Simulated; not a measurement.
**InBi: a layer's gap in an electric field**

A free-standing slab of InBi, 2 atoms in a cell of 4.771 × 4.771 Å, 0.87 Å thick (honeycomb type), built from a prototype, its stability not tested in these runs. The program: PBE+D3(BJ), PAW, 420 eV, 9×9×1 mesh. A field x is applied in the vacuum along the normal, positive from the Bi side to the In side, atoms held; the gap is the least over mesh and band path.

| x (V/Å) | gap y (eV) |
| --- | --- |
| -0.20 | 0.233 |
| 0.10 | 0.198 |
| 0.20 | 0.185 |
| 0.35 | ? |

Task: Fit y = E0 + c1 x + c2 x² to the other rows, say what c1 and c2 tell, and predict the missing gap.

Result: As many rows as coefficients, so the curve passes through them. y = 0.2103 − 0.1200 x − 0.03333 x². The linear term, -0.120 eV per V/Å, needs a layer whose two sides differ, so that the two edge states have their centres apart along the normal; the quadratic term, 4 meV at the largest field, is too small for rows at 1 meV to fix. At x = 0.35 the fit asked for gives 0.164 eV. The run gave 0.165 eV, so the fit is 0.001 eV too low, a small miss on the scale of the series. The form still works here, 37 % of the fitted range beyond its end.

Spin-orbit coupling is left out, which matters for the bands of heavy elements.

Cost: 4 timed runs behind this (PBE+D3(BJ) single point; inputs of 2 atoms) took 26 to 29 s of wall time each, on one thread (processor not recorded). Launch command: `dft run input.yaml --threads 1 --pin off --max-ram 3072MiB --backend cpu --events-out ev --progress --plain --runs-dir out`. The program was a development build.
